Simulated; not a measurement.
An input (plane waves, PAW) for LuAs in the WC-type structure that has something wrong with it:

```yaml
crystal:
  lattice:
    - [3.935656406502, 2.886754485079e-11, 0.0]
    - [-1.967828203276, 3.408378428584, 0.0]
    - [0.0, 0.0, 3.5853138825]
  atoms:
    - { symbol: Lu, position: [-3.700743415525e-17, 0.0, 0.0] }
    - { symbol: As, position: [0.6666666666667, 0.3333333333333, 0.5] }
basis:
  ecutwfc: 420
  ecutrho_ratio: 4
kpoints:
  mp_grid: { grid: [10, 10, 10] }
hamiltonian:
  xc: pbe
  hubbard: { sites: [{ species: As, l: p, u_eff: 40.0 }] }
scf:
  occupations: { method: gaussian, width: 0.05 }
  max_iter: 75
output:
  forces: true
  stress: true
```

Launched as:
```sh
dft run input.yaml --threads 2 --pin off --max-ram 2662MiB --backend cpu --events-out ev --progress --plain --runs-dir out
```

Q: What is wrong with it?

A: An enormous U. Against the sound input: hamiltonian.hubbard: {"sites": [{"species": "As", "l": "p", "u_eff": 40.0}]} (the cap on iterations is only a precaution).

What the program printed:

SCF trace (energy estimate counted from the last row):
```tsv
iteration	ΔE (eV)	density residual (eV)
1	12.780	1.99e0
2	11.210	8.23e-1
3	6.021	2.24e0
4	2.833	1.48e0
5	0.802	3.23e-1
6	-0.025	3.64e-1
7	-0.005	4.71e-2
8	1.4e-03	1.96e-3
9	5.2e-04	3.73e-4
10	1.3e-04	1.25e-4
11	4.0e-06	4.21e-6
12	0.000	7.86e-8
13	0.000	1.84e-8
```

```
SCF 1 converged in 13 iterations: F = -19574.266124 eV  dr2 = 1.84e-8
SCF converged after 13 iterations
Free energy (F): -19574.266124 eV
E sigma→0 (E₀):  -19574.266124 eV
Fermi energy:    8.923326 eV
--- Forces (eV/Å), atoms counted from 1 ---
  atom   1  Lu     0.00000000     0.00000000     0.00000000
  atom   2  As     0.00000000     0.00000000     0.00000000
--- Stress (GPa, compression-positive) ---
       26.069541       0.000000       0.000000
        0.000000      26.069541       0.000000
        0.000000       0.000000      28.722745
  P = ⅓ Tr σ = 26.9539 GPa (269.539 kbar)
```

The run converged all the same; its pressure of 27 GPa shows the fault against the sound run's. It ran for 8.5 s on 2 threads of Arm Neoverse V2 (shared host), peak memory 0.45 GiB. The run before the change (PBE, 420 eV, 10×10×10 mesh) gave:

```tsv
run	P (GPa)	gap on the mesh (eV)	cell moment (μB)	largest force component (eV/Å)
sound	0.0	metal	–	0.000
spoiled	27.0	5.61	–	0.000
```

This is a trial structure: such lanthanide and actinide compounds mostly take the rock-salt structure.
